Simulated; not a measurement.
An input:

```yaml
crystal:
  lattice:
    - [3.6895941756, 0.0, 0.0]
    - [-1.8447970878, 3.1952822857, 0.0]
    - [0.0, 0.0, 11.8220959166]
  atoms:
    - { symbol: Nd, position: [1.0, 1.0, 0.0], spin: 3.73 }
    - { symbol: Nd, position: [1.0, 1.0, 0.5], spin: 3.73 }
    - { symbol: Nd, position: [0.3333333333, 0.6666666667, 0.75], spin: 3.692 }
    - { symbol: Nd, position: [0.6666666667, 0.3333333333, 0.25], spin: 3.692 }
hamiltonian:
  xc: pbe
  pseudopotentials:
    kind: paw
    paw:
      Nd: "pseudopotentials/Nd.paw"
basis:
  ecutwfc: 420
  fft_grid_basis: typed
kpoints:
  mp_grid: { grid: [13, 13, 4], shift: [0, 0, 0] }
magnetization:
  spin_polarized: true
scf:
  occupations: { method: fermi_dirac, width: 0.05 }
output:
  stress: true
```

and its output:

```
band count auto-derived: 59 (N_el = 56.0; filled up to band 28; 43 by the electrons, moments and atoms)
Engine: dft, x86_64-unknown-linux-gnu
Pseudopotentials: kind: paw
Pseudopotential: Nd, paw, valence charge 14, recommended cutoff 420 eV (normal) 
Functional definition: PBE
  parameter kappa = 0.804
  parameter beta = 0.06672455060314922
  exchange = pbe_x(kappa = kappa, mu = beta*pi^2/3)
  correlation = pbe_c(beta = beta)
Crystal: 4 atoms, lattice volume = 139.374 Å³
Basis set: ecut = 420 eV, 2751 PW (Γ)
Bands: 59, of which v1, the nominal top of the filled ones, is band 28 counted from 1 (27 counted from 0)
Symmetry: 24 space group operations
Space group: P63/mmc (ITA 194), of the structure as read, at distance tolerance 5.2e-5 Å
Magnetic group: BNS 194.263 (UNI 1493), of the structure as read, at distance tolerance 5.2e-5 Å
k-points: 63 of 676
Non-local potential: Nd, projectors of the file, l = 0: 3, l = 1: 2, l = 2: 2, l = 3: 3
PAW form: soft (Blöchl's): semilocal exchange-correlation on the pseudo side does not see the compensation charge
PAW one-centre angular grid: Nd, 590 points (default); XC on 64 Gauss nodes
Initial density: superposition of atomic densities (chi_scale 0.1, normalization cell)
Starting moments: Σ|m| = 14.844 μB on 4 of 4 sites
Initial wavefunctions: pseudopotential atomic-orbital guess
Functional: x = pbe(κ = 0.804, μ = 0.2195149727645171), c = pbe(β = 0.06672455060314922)
iter 1 solved again at ethr=2.19e-4 eV; its pass at ethr=3.10e-3 eV (dr2=1.23e-1 eV) is discarded
SCF iter   1: F=—  HF=-29319.138215 eV  |F-HF|=—  |Δ(HF+E_count)|=         —  Δρ=5.17e-2 (↑5.17e-2 ↓5.12e-2)  dr2=1.24e-1  dr2_m=3.34e0  M=15.031 μB ∫|m|=15.031 μB  β_m=0.30  ethr=2.19e-4  ⟨swp⟩=1.8  Hψ=34242  notcnv=0
Mixer restart at iter 1: flushing history
spin=Collinear: Kerker preconditioning applied to the charge; magnetization (m = ρ↑ − ρ↓) channel mixes plain (no charge-response kernel on spin).
SCF iter   2: F=—  HF=-29320.536231 eV  |F-HF|=—  |Δ(HF+E_count)|=         —  Δρ=3.99e-2 (↑3.99e-2 ↓3.62e-2)  dr2=4.42e-2  dr2_m=1.81e0  M=15.240 μB ∫|m|=15.240 μB  β_m=0.30  ethr=2.19e-4  ⟨swp⟩=2.0  Hψ=13492  notcnv=0
Mixer restart at iter 2: flushing history
...
SCF converged after 2 iterations
Stability not told: the SCF's own minimisation came to no verdict on its close; the lowest value that the minimisation read is 4.1e-2 (residual 1.3e-2): no lower mode is shown, and none is ruled out
Magnetization: 16.0471 μB (36.0236 up, 19.9764 down)
Absolute magnetization: 16.0471 μB (∫|ρ↑−ρ↓|, with the PAW one-centre terms)
Spin contamination: 0.0262 ħ² per cell (⟨S²⟩ above its minimum at these occupations)
Per-site moments (μB) at R_I (Å): [(3.730331733264415, 1.502815328240552), (3.7303317332644146, 1.5028153282405523), (3.6922888887089, 1.502815328240552), (3.6922888887089016, 1.5028153282405523)]
Free energy (F): -29323.617499 eV
Harris-Foulkes:  -29323.617499 eV  (|F-HF|=4.94e-8)
Internal energy: -29323.519514 eV  (E = F + TS)
E sigma→0 (E₀):  -29323.568507 eV
Entropy (-TS):   -0.097985 eV (-24.496 meV/atom)
Fermi energy:    11.794937 eV
--- Per-component energies (eV) ---
  E_band       = -78.336902
  E_kinetic    = 1426.767211
  E_local      = -3078.770477  (includes V_loc(G=0)·N_el)
  E_nonlocal   = 216.204451
  E_hartree    = 1218.192103
  E_xc         = -889.655894
  E_vxc        = -959.327454  (∫ρ·V_xc dr)
  E_paw        = -23225.059991  (= ΣΔE_a)
  E_vpaw       = -119.595690  (= ΣTr[D̂ρ^β])
  E_aug_tail   = -0.000000  (compensation charges beyond the density's cutoff)
  E_ewald      = -4991.196917
  E_smearing   = -0.097985  (= −TS)
  E_closure    = -0.000000  (closes the sum)
  Σ components = -29323.617499   (vs F -29323.617499, Δ=0.00e0)
--- Stress (GPa, compression-positive) ---
        0.404646       0.000000       0.000000
        0.000000       0.404646       0.000000
        0.000000       0.000000       1.010600
  P = ⅓ Tr σ = 0.6066 GPa (6.066 kbar)
--- Band table (eV; the first three rows and the last of 154) ---
  k-point 0 ↑: bands = ["-25.6167", "-25.5573", "-25.5338", "-25.4730", "-7.4389", "-6.8992", "-6.8822", "-6.4655", "-6.4655", "-6.4009", "-6.4009", "-6.3696", "-6.3696", "-6.3033", "-6.3033", "-6.2780", "7.7307", "9.1602", "9.2123", "9.7131", "11.2649", "11.3059", "11.3237", "11.3237", "11.3364", "11.3364", "11.3365", "11.3518", "11.3589", "11.3589", "11.3765", "11.3778", "11.3778", "11.5027", "11.5524", "11.7563", "12.2414", "12.2414", "12.2414", "12.2519", "12.2519", "12.3176", "12.3290", "12.3301", "12.3368", "12.3368", "12.3569", "12.3569", "12.9266", "12.9303", "13.1542", "13.1542", "13.1771", "13.1771", "13.5143", "13.7604", "13.7604", "13.8468", "13.8468"]
  k-point 1 ↑: bands = ["-25.6114", "-25.5750", "-25.5159", "-25.4784", "-7.3990", "-7.1071", "-6.6649", "-6.4597", "-6.4597", "-6.4194", "-6.4194", "-6.3509", "-6.3509", "-6.3275", "-6.3094", "-6.3094", "7.8501", "8.6738", "9.5514", "9.7168", "11.2740", "11.2989", "11.3258", "11.3258", "11.3333", "11.3350", "11.3350", "11.3521", "11.3610", "11.3610", "11.3746", "11.3746", "11.4303", "11.4972", "11.5850", "11.7387", "12.2511", "12.2511", "12.2550", "12.2613", "12.2613", "12.3068", "12.3208", "12.3208", "12.3320", "12.3344", "12.3370", "12.3370", "13.0033", "13.0377", "13.2176", "13.2176", "13.2498", "13.2498", "13.4346", "13.6649", "13.6649", "13.7446", "13.7446"]
  k-point 2 ↑: bands = ["-25.5966", "-25.5966", "-25.4937", "-25.4937", "-7.2839", "-7.2839", "-6.4655", "-6.4655", "-6.4432", "-6.4432", "-6.4432", "-6.4432", "-6.3264", "-6.3264", "-6.3264", "-6.3264", "8.1869", "8.1869", "9.6958", "9.6958", "11.2858", "11.2858", "11.3307", "11.3307", "11.3307", "11.3307", "11.3463", "11.3463", "11.3673", "11.3673", "11.3673", "11.3673", "11.4785", "11.4785", "11.6760", "11.6760", "12.2727", "12.2727", "12.2727", "12.2727", "12.2837", "12.2837", "12.3045", "12.3045", "12.3045", "12.3045", "12.3358", "12.3358", "13.2408", "13.2408", "13.3261", "13.3261", "13.3383", "13.3383", "13.3383", "13.3383", "13.5723", "13.5723", "13.5723"]
  k-point 76 ↓: bands = ["-23.8390", "-23.8364", "-23.8229", "-23.8204", "-5.9417", "-5.9163", "-5.8946", "-5.7737", "-5.7428", "-5.7209", "-5.5774", "-5.5330", "-5.3984", "-5.2741", "-5.2596", "-5.1923", "11.4015", "11.4142", "11.8193", "12.0954", "12.1504", "12.3058", "12.3477", "12.4709", "13.1980", "13.2583", "13.2740", "13.3890", "13.5973", "13.6255", "13.6575", "13.6624", "13.6901", "13.7381", "13.8018", "13.8057", "13.8245", "13.8385", "13.9155", "13.9644", "14.2116", "14.2497", "14.2536", "14.2824", "14.3090", "14.3561", "14.4008", "14.4038", "14.4124", "14.4415", "14.4603", "14.4878", "14.5386", "14.5852", "14.6077", "14.6229", "15.4719", "15.5386", "16.4525"]
```

Open f shells have many self-consistent states, so the state found may not be the lowest.

Cost: the PBE equation of state behind this (4 atoms in its input) took 11 min of wall time on 4 threads (processor not recorded). The program was a development build.
